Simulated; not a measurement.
## Σ5 (210) boundary in fcc Ni with P (substitutional): structure and resistance

Wanted: what the Σ5 (210) boundary in fcc Ni with P (substitutional) costs an interconnect.

Main program and level: unnamed code; plane-wave DFT, PBE, PAW files, collinear spin; relaxation of a bicrystal slab with its lowest layers held; PAW set soft_1, in the first sound run; inputs show where later runs differ.

## Step 1: Set-up

The cell holds 23 atoms: 22 Ni and 1 P. Its edges and angles: a = 4.316 Å, b = 3.524 Å, c = 29.124 Å, α = 90.0°, β = 90.0°, γ = 65.9°. It derives from Ni. built on the (2 1 0) plane; 2 overlapping atoms removed and the grains opened by 0 Å. Vacuum lies along c.

## Step 2: Relaxing the bicrystal

The boundary is built by mirroring the lower grain in the boundary plane and removing any atoms that overlap; then the P is put in at the boundary. A thin bicrystal slab is relaxed first, with the lowest layers held and the upper grain free to shift and open.

File input.yaml:

```yaml
crystal:
  lattice:
    - [4.3160009268, 0.0, 0.0]
    - [1.4386669756, 3.2169571544, 0.0]
    - [0.0, 0.0, 29.1237781719]
  atoms:
    - { symbol: Ni, position: [0.0, 0.9999999999, 0.171681022], spin: 1.0 }
    - { symbol: Ni, position: [0.6, 0.6999999999, 0.1987376199], spin: 1.0 }
    - { symbol: Ni, position: [0.2, 0.4, 0.2257942178], spin: 1.0 }
    - { symbol: Ni, position: [0.8, 0.1, 0.2528508157], spin: 1.0 }
    - { symbol: Ni, position: [0.4, 0.8, 0.2799074136], spin: 1.0 }
    - { symbol: Ni, position: [0.0, 0.5, 0.3069640115], spin: 1.0 }
    - { symbol: Ni, position: [0.6, 0.2, 0.3340206094], spin: 1.0 }
    - { symbol: Ni, position: [0.2, 0.9, 0.3610772073], spin: 1.0 }
    - { symbol: Ni, position: [0.8, 0.6, 0.3881338052], spin: 1.0 }
    - { symbol: Ni, position: [0.4, 0.3, 0.4151904031], spin: 1.0 }
    - { symbol: P, position: [0.0, 0.0, 0.442247001] }
    - { symbol: Ni, position: [0.8, 0.6, 0.4963601968], spin: 1.0 }
    - { symbol: Ni, position: [0.2, 0.9, 0.5234167947], spin: 1.0 }
    - { symbol: Ni, position: [0.6, 0.2, 0.5504733926], spin: 1.0 }
    - { symbol: Ni, position: [0.0, 0.5, 0.5775299905], spin: 1.0 }
    - { symbol: Ni, position: [0.4, 0.8, 0.6045865883], spin: 1.0 }
    - { symbol: Ni, position: [0.8, 0.1, 0.6316431862], spin: 1.0 }
    - { symbol: Ni, position: [0.2, 0.4, 0.6586997841], spin: 1.0 }
    - { symbol: Ni, position: [0.6, 0.6999999999, 0.685756382], spin: 1.0 }
    - { symbol: Ni, position: [0.0, 0.9999999999, 0.7128129799], spin: 1.0 }
    - { symbol: Ni, position: [0.4, 0.2999999999, 0.7398695778], spin: 1.0 }
    - { symbol: Ni, position: [0.8, 0.5999999999, 0.7669261757], spin: 1.0 }
    - { symbol: Ni, position: [0.2, 0.8999999999, 0.7939827736], spin: 1.0 }
magnetization:
  spin_polarized: true
kpoints:
  mp_grid: { grid: [7, 7, 1] }
hamiltonian:
  xc: pbe
  pseudopotentials: { kind: paw, paw: { folder: soft_1 } }
scf:
  occupations: { method: fermi_dirac, width: 0.1 }
relax:
  f_tol: 0.03
  max_steps: 80
  constraints: [{ sites: [0, 1, 2, 3] }]
```

Run with:

```bash
> dft run input.yaml --threads 4 --pin off --max-ram 15360MiB --backend cpu --events-out ev --progress --plain --runs-dir out
```

Numbers of over 12 decimals in the logs are rounded to 6 here.

Output:

```text
Engine: dft, aarch64-unknown-linux-gnu
Pseudopotentials: kind: paw
Pseudopotential: Ni, paw, valence charge 18, recommended cutoff 420 eV (normal), soft_1/Ni.paw
Pseudopotential: P, paw, valence charge 5, recommended cutoff 420 eV (normal), soft_1/P.paw
Functional definition: PBE
  parameter kappa = 0.804
  parameter beta = 0.066725
  exchange = pbe_x(kappa = kappa, mu = beta*pi^2/3)
  correlation = pbe_c(beta = beta)
Crystal: 23 atoms, lattice volume = 404.366 Å³
Basis set: ecut = 420 eV, 7829 PW (Γ), exchange–correlation on 60×48×400 points (8 copies of the dense FFT grid, shifted against one another)
Bands: 254, of which v1, the nominal top of the filled ones, is band 201 counted from 1 (200 counted from 0)
Symmetry: 2 space group operations
Space group: Cm (ITA 8), of the structure as read, at distance tolerance 7.4e-5 Å
Magnetic group: BNS 8.32 (UNI 39), of the structure as read, at distance tolerance 7.4e-5 Å
k-points: 16 of 49 (time reversal used)
Non-local potential: Ni, projectors of the file, l = 0: 3, l = 1: 2, l = 2: 3, l = 3: 1
Non-local potential: P, projectors of the file, l = 0: 2, l = 1: 2, l = 2: 1
PAW form: soft (Blöchl's): semilocal exchange-correlation on the pseudo side does not see the compensation charge
PAW one-centre angular grid: Ni, 590 points (default); XC on 64 Gauss nodes
PAW one-centre angular grid: P, 110 points (default); XC on 64 Gauss nodes
Initial density: superposition of atomic densities (neutral atoms: chi_scale 0, normalization atom)
Starting moments: Σ|m| = 22 μB on 22 of 23 sites
Initial wavefunctions: pseudopotential atomic-orbital guess
Functional: x = pbe(κ = 0.804, μ = 0.219515), c = pbe(β = 0.066725)
SCF iter   1: F=—  HF=-129208.024275 eV  |F-HF|=—  |Δ(HF+E_count)|=         —  Δρ=2.97e-2 (↑2.13e-2 ↓2.97e-2)  dr2=2.32e1  dr2_m=3.86e-1  M=19.311 μB ∫|m|=20.503 μB  β_m=0.30  ethr=3.10e-3  ⟨swp⟩=6.8  Hψ=32991  notcnv=0  defer=556
Mixer restart at iter 1: flushing history
preconditioner: auto → LDOS  [metal: Δε(μ)=0.002 eV  Ē_g=7.883 eV  σ=0.100 eV  W_gap=0.01  n_scr=134 (ndim 8)  ℏωp=27.7 eV  f_vac=0.311  D(μ)=40.54/eV (n_scr^D=524)]
spin=Collinear: LDOS preconditioning applied to the charge; magnetization (m = ρ↑ − ρ↓) channel mixes plain (no charge-response kernel on spin).
SCF iter   2: F=—  HF=-129209.499832 eV  |F-HF|=—  |Δ(HF+E_count)|=    1.48e0  Δρ=1.44e-2 (↑1.40e-2 ↓1.44e-2)  dr2=3.24e0  dr2_m=1.98e-1  M=18.268 μB ∫|m|=19.818 μB  β_m=0.31  ethr=3.10e-3  ⟨swp⟩=2.0  Hψ=13070  notcnv=0  defer=914
SCF iter   3: F=—  HF=-129216.511269 eV  |F-HF|=—  |Δ(HF+E_count)|=    7.01e0  Δρ=1.01e-2 (↑7.51e-3 ↓1.01e-2)  dr2=7.37e-1  dr2_m=1.86e-1  M=17.594 μB ∫|m|=19.317 μB  β_m=0.43  ethr=8.07e-4  ⟨swp⟩=2.4  Hψ=12557  notcnv=0  defer=914
SCF iter   4: F=—  HF=-129223.126808 eV  |F-HF|=—  |Δ(HF+E_count)|=    6.62e0  Δρ=1.19e-2 (↑6.49e-3 ↓1.19e-2)  dr2=3.64e-1  dr2_m=2.66e-1  M=16.247 μB ∫|m|=18.311 μB  β_m=0.72  ethr=1.84e-4  ⟨swp⟩=2.6  Hψ=15818  notcnv=0  defer=924
SCF iter   5: F=—  HF=-129225.529884 eV  |F-HF|=—  |Δ(HF+E_count)|=    2.40e0  Δρ=1.26e-2 (↑5.69e-3 ↓1.26e-2)  dr2=4.00e-1  dr2_m=2.25e-1  M=14.849 μB ∫|m|=17.024 μB  β_m=0.71  ethr=9.08e-5  ⟨swp⟩=2.0  Hψ=12982  notcnv=0  defer=943
SCF iter   6: F=—  HF=-129225.879132 eV  |F-HF|=—  |Δ(HF+E_count)|=   3.49e-1  Δρ=7.49e-3 (↑7.49e-3 ↓5.79e-3)  dr2=4.01e-1  dr2_m=9.75e-2  M=13.833 μB ∫|m|=15.936 μB  β_m=0.90  ethr=9.08e-5  ⟨swp⟩=2.0  Hψ=15645  notcnv=0  defer=963
SCF iter   7: F=—  HF=-129225.986181 eV  |F-HF|=—  |Δ(HF+E_count)|=         —  Δρ=8.66e-3 (↑7.81e-3 ↓8.66e-3)  dr2=8.49e-1  dr2_m=6.72e-2  M=12.805 μB ∫|m|=14.669 μB  β_m=0.90  ethr=9.08e-5  ⟨swp⟩=2.1  Hψ=15932  notcnv=0  defer=971
SCF iter   8: F=—  HF=-129225.959043 eV  |F-HF|=—  |Δ(HF+E_count)|=   2.71e-2  Δρ=7.50e-3 (↑4.95e-3 ↓7.50e-3)  dr2=4.57e-1  dr2_m=2.04e-2  M=12.792 μB ∫|m|=14.525 μB  β_m=0.75  ethr=9.08e-5  ⟨swp⟩=2.0  Hψ=15742  notcnv=0  defer=989
SCF iter   9: F=—  HF=-129225.874236 eV  |F-HF|=—  |Δ(HF+E_count)|=   8.48e-2  Δρ=2.64e-3 (↑2.19e-3 ↓2.64e-3)  dr2=5.41e-2  dr2_m=3.54e-3  M=12.821 μB ∫|m|=14.575 μB  β_m=0.65  ethr=9.08e-5  ⟨swp⟩=2.0  Hψ=12724  notcnv=0  defer=992
SCF iter  10: F=—  HF=-129225.862303 eV  |F-HF|=—  |Δ(HF+E_count)|=   1.19e-2  Δρ=1.47e-3 (↑8.07e-4 ↓1.47e-3)  dr2=6.92e-3  dr2_m=3.13e-3  M=12.812 μB ∫|m|=14.576 μB  β_m=0.63  ethr=1.35e-5  ⟨swp⟩=2.6  Hψ=16223  notcnv=0  defer=992
SCF iter  11: F=—  HF=-129225.860085 eV  |F-HF|=—  |Δ(HF+E_count)|=   2.22e-3  Δρ=7.51e-4 (↑5.23e-4 ↓7.51e-4)  dr2=6.73e-3  dr2_m=3.15e-4  M=12.754 μB ∫|m|=14.499 μB  β_m=0.58  ethr=1.73e-6  ⟨swp⟩=2.8  Hψ=15166  notcnv=0  defer=992
SCF iter  12: F=—  HF=-129225.860736 eV  |F-HF|=—  |Δ(HF+E_count)|=   6.51e-4  Δρ=4.33e-4 (↑2.78e-4 ↓4.33e-4)  dr2=1.18e-3  dr2_m=8.95e-5  M=12.784 μB ∫|m|=14.526 μB  β_m=0.46  ethr=1.68e-6  ⟨swp⟩=1.8  Hψ=8850  notcnv=0  defer=992
SCF iter  13: F=—  HF=-129225.860644 eV  |F-HF|=—  |Δ(HF+E_count)|=   9.23e-5  Δρ=8.59e-5 (↑8.59e-5 ↓6.52e-5)  dr2=8.39e-5  dr2_m=8.70e-6  M=12.785 μB ∫|m|=14.524 μB  β_m=0.43  ethr=2.95e-7  ⟨swp⟩=2.0  Hψ=11908  notcnv=0  defer=992
SCF iter  14: F=—  HF=-129225.860638 eV  |F-HF|=—  |Δ(HF+E_count)|=   6.10e-6  Δρ=3.93e-5 (↑2.75e-5 ↓3.93e-5)  dr2=1.01e-5  dr2_m=3.13e-6  M=12.783 μB ∫|m|=14.521 μB  β_m=0.50  ethr=2.09e-8  ⟨swp⟩=2.0  Hψ=11746  notcnv=0  defer=991
SCF iter  15: F=-129225.860629 eV  HF=-129225.860640 eV  |F-HF|=1.11e-5  |Δ(HF+E_count)|=   2.47e-6  Δρ=3.80e-5 (↑2.04e-5 ↓3.80e-5)  dr2=1.26e-5  dr2_m=7.70e-7  M=12.782 μB ∫|m|=14.520 μB  ethr=2.52e-9  ⟨swp⟩=2.2  Hψ=25635  notcnv=0
SCF 1 converged in 15 iterations: F = -129225.860629 eV  dr2 = 1.26e-5
  greatest PAW one-centre occupation: 1.001 electrons in one spin orbital (limit 2), on the Ni atom at site 0 (counted from 0), in its partial waves of l = 1
relax step   1: F+E_penalty+E_count = -129225.86062915 eV  Δ(F+E_penalty+E_count) = +0.000e0 eV  max|allowed force component| = 1.322e0 eV/Å  Δτ_max = 0.0000 Å  (15 SCF iters, dr2 threshold 2.25e-5 eV, accepted)
Initial density: handed on by an earlier stage of this run
Starting moments: Σ|m| = 22 μB on 22 of 23 sites; this step starts from the density that it was given
Initial wavefunctions: those handed on with the density
iter 1 solved again at ethr=8.75e-4 eV; its pass at ethr=3.10e-3 eV (dr2=3.51e0 eV) is discarded
SCF iter   1: F=—  HF=-129226.332475 eV  |F-HF|=—  |Δ(HF+E_count)|=         —  Δρ=1.73e-2 (↑1.18e-2 ↓1.73e-2)  dr2=3.57e0  dr2_m=6.81e-1  M=12.493 μB ∫|m|=14.231 μB  β_m=0.30  ethr=8.75e-4  ⟨swp⟩=1.4  Hψ=30056  notcnv=0  defer=872
[...]
SCF iter   1: F=—  HF=-129227.437884 eV  |F-HF|=—  |Δ(HF+E_count)|=         —  Δρ=1.58e-3 (↑1.45e-3 ↓1.58e-3)  dr2=2.81e-3  dr2_m=7.88e-3  M=11.601 μB ∫|m|=13.221 μB  β_m=0.65  ethr=6.24e-6  ⟨swp⟩=3.3  Hψ=20023  notcnv=0  defer=1009
preconditioner: auto → LDOS  [metal: Δε(μ)=0.004 eV  Ē_g=8.128 eV  σ=0.100 eV  W_gap=0.01  n_scr=34 (ndim 8)  ℏωp=27.7 eV  f_vac=0.347  D(μ)=36.66/eV (n_scr^D=454)]
spin=Collinear: LDOS preconditioning applied to the charge; magnetization (m = ρ↑ − ρ↓) channel mixes plain (no charge-response kernel on spin).
SCF iter   2: F=—  HF=-129227.440371 eV  |F-HF|=—  |Δ(HF+E_count)|=   2.49e-3  Δρ=6.66e-4 (↑6.66e-4 ↓5.41e-4)  dr2=6.06e-3  dr2_m=1.03e-3  M=11.605 μB ∫|m|=13.225 μB  β_m=0.53  ethr=7.02e-7  ⟨swp⟩=2.0  Hψ=15574  notcnv=0  defer=1009
SCF iter   3: F=—  HF=-129227.440547 eV  |F-HF|=—  |Δ(HF+E_count)|=   1.75e-4  Δρ=4.83e-4 (↑4.83e-4 ↓3.94e-4)  dr2=2.22e-3  dr2_m=3.69e-4  M=11.600 μB ∫|m|=13.221 μB  β_m=0.49  ethr=7.02e-7  ⟨swp⟩=2.0  Hψ=14413  notcnv=0  defer=1009
SCF iter   4: F=—  HF=-129227.440356 eV  |F-HF|=—  |Δ(HF+E_count)|=   1.91e-4  Δρ=1.26e-4 (↑1.07e-4 ↓1.26e-4)  dr2=2.77e-4  dr2_m=1.52e-5  M=11.600 μB ∫|m|=13.221 μB  β_m=0.43  ethr=5.54e-7  ⟨swp⟩=2.1  Hψ=11455  notcnv=0  defer=1009
SCF iter   5: F=—  HF=-129227.440325 eV  |F-HF|=—  |Δ(HF+E_count)|=   3.08e-5  Δρ=4.39e-5 (↑4.39e-5 ↓4.08e-5)  dr2=8.48e-6  dr2_m=5.44e-6  M=11.600 μB ∫|m|=13.221 μB  β_m=0.48  ethr=6.91e-8  ⟨swp⟩=2.5  Hψ=11650  notcnv=0  defer=1009
SCF iter   6: F=—  HF=-129227.440328 eV  |F-HF|=—  |Δ(HF+E_count)|=   2.55e-6  Δρ=2.51e-5 (↑2.51e-5 ↓2.43e-5)  dr2=6.65e-6  dr2_m=1.79e-6  M=11.600 μB ∫|m|=13.221 μB  β_m=0.55  ethr=2.11e-9  ⟨swp⟩=2.2  Hψ=13045  notcnv=0  defer=1009
SCF iter   7: F=—  HF=-129227.440330 eV  |F-HF|=—  |Δ(HF+E_count)|=   1.76e-6  Δρ=2.09e-5 (↑1.46e-5 ↓2.09e-5)  dr2=3.27e-6  dr2_m=3.78e-7  M=11.600 μB ∫|m|=13.221 μB  β_m=0.48  ethr=1.66e-9  ⟨swp⟩=2.0  Hψ=11494  notcnv=0  defer=1009
SCF iter   8: F=—  HF=-129227.440329 eV  |F-HF|=—  |Δ(HF+E_count)|=   5.35e-7  Δρ=6.17e-6 (↑5.97e-6 ↓6.17e-6)  dr2=2.26e-7  dr2_m=8.85e-8  M=11.600 μB ∫|m|=13.220 μB  β_m=0.50  ethr=8.16e-10  ⟨swp⟩=2.0  Hψ=12163  notcnv=0  defer=1009
SCF iter   9: F=—  HF=-129227.440329 eV  |F-HF|=—  |Δ(HF+E_count)|=   4.32e-9  Δρ=3.58e-6 (↑3.58e-6 ↓3.22e-6)  dr2=4.92e-8  dr2_m=2.75e-8  M=11.599 μB ∫|m|=13.220 μB  β_m=0.55  ethr=5.64e-11  ⟨swp⟩=3.4  Hψ=17902  notcnv=0  defer=1009
SCF iter  10: F=—  HF=-129227.440329 eV  |F-HF|=—  |Δ(HF+E_count)|=   7.51e-9  Δρ=3.45e-6 (↑1.56e-6 ↓3.45e-6)  dr2=2.63e-7  dr2_m=4.35e-9  M=11.599 μB ∫|m|=13.220 μB  β_m=0.55  ethr=1.23e-11  ⟨swp⟩=2.0  Hψ=12194  notcnv=0  defer=1009
SCF iter  11: F=-129227.440329 eV  HF=-129227.440329 eV  |F-HF|=7.91e-8  |Δ(HF+E_count)|=   1.96e-9  Δρ=2.48e-6 (↑1.30e-6 ↓2.48e-6)  dr2=8.21e-8  dr2_m=2.19e-9  M=11.599 μB ∫|m|=13.220 μB  ethr=1.23e-11  ⟨swp⟩=2.5  Hψ=26274  notcnv=0
SCF 8 converged in 11 iterations: F = -129227.440329 eV  dr2 = 8.21e-8
relax step   8: F+E_penalty+E_count = -129227.44032905 eV  Δ(F+E_penalty+E_count) = -1.870e-3 eV  max|allowed force component| = 3.072e-3 eV/Å  Δτ_max = 0.0193 Å  (11 SCF iters, accepted)
SCF converged after 11 iterations
Magnetization: 11.5994 μB (206.2997 up, 194.7003 down)
Absolute magnetization: 13.2407 μB (∫|ρ↑−ρ↓|, with the PAW one-centre terms)
Spin contamination: 0.2291 ħ² per cell (⟨S²⟩ above its minimum at these occupations)
Per-site moments (μB) at R_I (Å): [(0.821510, 1.027886), (0.743914, 1.023336), (0.670145, 1.023576), (0.673068, 1.023438), (0.659540, 1.023336), (0.626478, 1.019328), (0.550991, 1.018719), (0.294836, 0.904122), (0.135323, 0.933261), (0.013654, 0.950343), (-0.00686478, 0.904122), (0.131685, 0.933419), (0.281065, 0.904845), (0.529148, 1.017732), (0.619391, 1.018712), (0.646625, 1.020856), (0.637267, 1.023854), (0.681993, 1.024115), (0.681290, 1.020049), (0.664978, 0.981688), (0.671275, 0.989603), (0.733421, 1.011684), (0.805254, 0.981688)]
Free energy (F): -129227.440329 eV
Harris-Foulkes:  -129227.440329 eV  (|F-HF|=7.91e-8)
Internal energy: -129226.244027 eV  (E = F + TS)
E sigma→0 (E₀):  -129226.842178 eV
Entropy (-TS):   -1.196302 eV (-52.013 meV/atom)
Fermi energy:    9.383348 eV
--- Per-component energies (eV) ---
  E_band       = -9681.774403
  E_kinetic    = 7534.426909
  E_local      = -746744.827946  (includes V_loc(G=0)·N_el)
  E_nonlocal   = -2542.027018
  E_hartree    = 374264.896072
  E_xc         = -2548.971464
  E_vxc        = -3255.138088  (∫ρ·V_xc dr)
  E_paw        = -37016.553795  (= ΣΔE_a)
  E_vpaw       = -13204.105301  (= ΣTr[D̂ρ^β])
  E_aug_tail   = 0.021181  (compensation charges beyond the density's cutoff)
  E_ewald      = 277826.792035
  E_smearing   = -1.196302  (= −TS)
  E_closure    = 0.000000  (closes the sum)
  Σ components = -129227.440329   (vs F -129227.440329, Δ=0.00e0)
--- Forces (eV/Å), atoms counted from 1 ---
  atom   1  Ni    -0.04984002     0.02228913     0.81670280
  atom   2  Ni     0.06294363    -0.02814925    -0.04149291
  atom   3  Ni     0.03164613    -0.01415258    -0.52625814
  atom   4  Ni    -0.04382663     0.01959986    -0.23868495
  atom   5  Ni    -0.00072029     0.00032212     0.00027686
  atom   6  Ni     0.00009230    -0.00004128     0.00019383
  atom   7  Ni     0.00211953    -0.00094788     0.00210759
  atom   8  Ni    -0.00137917     0.00061678     0.00034408
  atom   9  Ni     0.00100258    -0.00044837    -0.00038830
  atom  10  Ni    -0.00102403     0.00045796    -0.00307226
  atom  11  P      0.00160007    -0.00071557    -0.00065243
  atom  12  Ni    -0.00151691     0.00067838    -0.00034897
  atom  13  Ni     0.00121563    -0.00054364    -0.00059726
  atom  14  Ni    -0.00062212     0.00027822    -0.00228920
  atom  15  Ni    -0.00052850     0.00023635    -0.00159020
  atom  16  Ni    -0.00001547     0.00000692    -0.00018288
  atom  17  Ni     0.00001559    -0.00000697    -0.00184039
  atom  18  Ni    -0.00006508     0.00002910    -0.00133368
  atom  19  Ni    -0.00034727     0.00015530     0.00009530
  atom  20  Ni    -0.00097644     0.00043668    -0.00008768
  atom  21  Ni     0.00009522    -0.00004258    -0.00033192
  atom  22  Ni    -0.00045143     0.00020188    -0.00039105
  atom  23  Ni     0.00057256    -0.00025606    -0.00011756
  max |Σ_I F_I| component: 6.07e-5 eV/Å
--- Relaxed structure (8 steps of the walk, 7 accepted, 0 SCFs on fresh bases) ---
  F+E_penalty+E_count = -129227.44032905 eV   max|allowed force component| = 3.072e-3 eV/Å
  atoms:
    - { symbol: Ni, position: [0.0, 1.000000, 0.171681] }
    - { symbol: Ni, position: [0.600000, 0.700000, 0.198738] }
    - { symbol: Ni, position: [0.200000, 0.4, 0.225794] }
    - { symbol: Ni, position: [0.800000, 0.100000, 0.252851] }
    - { symbol: Ni, position: [0.398505, 0.800747, 0.279440] }
    - { symbol: Ni, position: [8.974482242252169e-5, 0.499955, 0.306705] }
    - { symbol: Ni, position: [0.595384, 0.202308, 0.333418] }
    - { symbol: Ni, position: [0.206717, 0.896641, 0.361089] }
    - { symbol: Ni, position: [0.799022, 0.600489, 0.387441] }
    - { symbol: Ni, position: [0.393520, 0.303240, 0.429655] }
    - { symbol: P, position: [-0.021736, 0.010868, 0.429709] }
    - { symbol: Ni, position: [0.800538, 0.599731, 0.472117] }
    - { symbol: Ni, position: [0.208277, 0.895861, 0.498299] }
    - { symbol: Ni, position: [0.596779, 0.201611, 0.525760] }
    - { symbol: Ni, position: [0.00271897, 0.498641, 0.552811] }
    - { symbol: Ni, position: [0.402555, 0.798723, 0.579948] }
    - { symbol: Ni, position: [0.803121, 0.098440, 0.606419] }
    - { symbol: Ni, position: [0.203833, 0.398084, 0.633833] }
    - { symbol: Ni, position: [0.601400, 0.699300, 0.660553] }
    - { symbol: Ni, position: [0.00217177, 0.998914, 0.687347] }
    - { symbol: Ni, position: [0.409925, 0.295037, 0.716079] }
    - { symbol: Ni, position: [0.806352, 0.596824, 0.740807] }
    - { symbol: Ni, position: [0.202568, 0.898716, 0.764434] }
```

Elapsed: 29 min, on 4 threads of Arm Neoverse V1, shared host; peak memory 3.6 GiB.

The steps of the relaxation:

```tsv
step	energy less that of the first step (eV)	largest force component (eV/Å)
1	0.0000	1.3222
2	-0.5952	1.1391
3	-1.0832	0.7583
4	-1.3609	0.5124
5	-1.5370	0.1740
6	-1.5778	0.0992
7	-1.5771	0.1135
8	-1.5797	0.0031
```

Relaxation step 7 was tried and not accepted.

The run keeps the 2 symmetry operations that it works with, so distortions that break them were not tested.

The atoms that moved most (Å):

```tsv
atom	dx	dy	dz	length
Ni23	0.009	-0.004	-0.861	0.861
Ni22	0.023	-0.010	-0.761	0.761
Ni20	0.008	-0.003	-0.742	0.742
Ni17	0.011	-0.005	-0.735	0.735
Ni19	0.005	-0.002	-0.734	0.734
Ni13	0.030	-0.013	-0.732	0.732
Ni18	0.014	-0.006	-0.724	0.724
Ni15	0.010	-0.004	-0.720	0.720
```

This step gave:

```
free energy             : -129227.4403 eV
energy at zero smearing : -129226.8422 eV
Fermi energy            : 9.383 eV
magnetization           : 11.60 μB
absolute magnetization  : 13.24 μB
```

The largest force component on a free atom ends at 0.0031 eV/Å, under the tolerance of 0.03, after 8 steps.

[end of part 1 of 2]

[Logs are printed without paths, hosts, clocks, repeated set-up lines and the standing remarks that a program may print on its own settings, such as how far it seeks lower states.]

[Hosts, paths, dates, database ids (printed as entryN), source tags and the programs' standing remarks are cut or masked in the printed files.]
